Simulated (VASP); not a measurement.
TlB:

```
Tl B
1.0
     0.00000    2.91228    2.91228
     2.91228    0.00000    2.91228
     2.91228    2.91228    0.00000
Tl B
1 1
Direct
  0.75000 0.75000 0.75000
  0.00000 0.00000 0.00000
```

The cell was built by a generator and needn't be a form met in nature.

The cell isn't the ideal one: species swapped into the SiGe type (F-43m, No. 216).

| Quantity | Value |
| --- | --- |
| Program | VASP 6.6.1 |
| Task | relaxation of cell and atoms |
| Functional | PBE |
| Potentials or basis | VASP PAW PBE potentials, release 64 (Tl_d, B) |
| Cutoff | 600 eV |
| k mesh | 6 × 6 × 6 |
| Occupations | gaussian, width 0.1 eV |
| Spin | no spin polarisation |

At the start: pressure -5.6 GPa; volume 24.70 Å³/atom.

Q: Where does the relaxation end?

A: Over 3 steps the energy falls by 99.3 meV/atom and the volume is 20.45 Å³/atom (-17.2 %); space group F-43m (No. 216, to 0.05 Å).

Step by step:
```csv
step,energy change (eV),largest force (eV/Å),pressure (GPa),volume (Å³)
1,0.0000,0.0000,-5.63,49.40
2,-0.1721,0.0000,-3.00,43.45
3,-0.1987,0.0000,-0.06,40.89
```

Final structure:
```cif
data_structure
_symmetry_space_group_name_H-M 'P 1'
_symmetry_Int_Tables_number 1
_cell_length_a 3.8672
_cell_length_b 3.8672
_cell_length_c 3.8672
_cell_angle_alpha 60.000
_cell_angle_beta 60.000
_cell_angle_gamma 60.000
_cell_volume 40.89
loop_
_atom_site_label
_atom_site_type_symbol
_atom_site_fract_x
_atom_site_fract_y
_atom_site_fract_z
_atom_site_occupancy
Tl1 Tl 0.75000 0.75000 0.75000 1
B1 B 0.00000 0.00000 0.00000 1
```

Caveat: the volume moved by over 15 % at a fixed basis, so the end points are rough.

Timing: the PBE cell relaxation behind this (2 atoms in its input) took 27 s of wall time on one MPI rank of AMD EPYC 9R45 (Zen 5). Launch command: `mpirun -np 1 vasp_std > vasp.out`. The host was shared with other jobs.
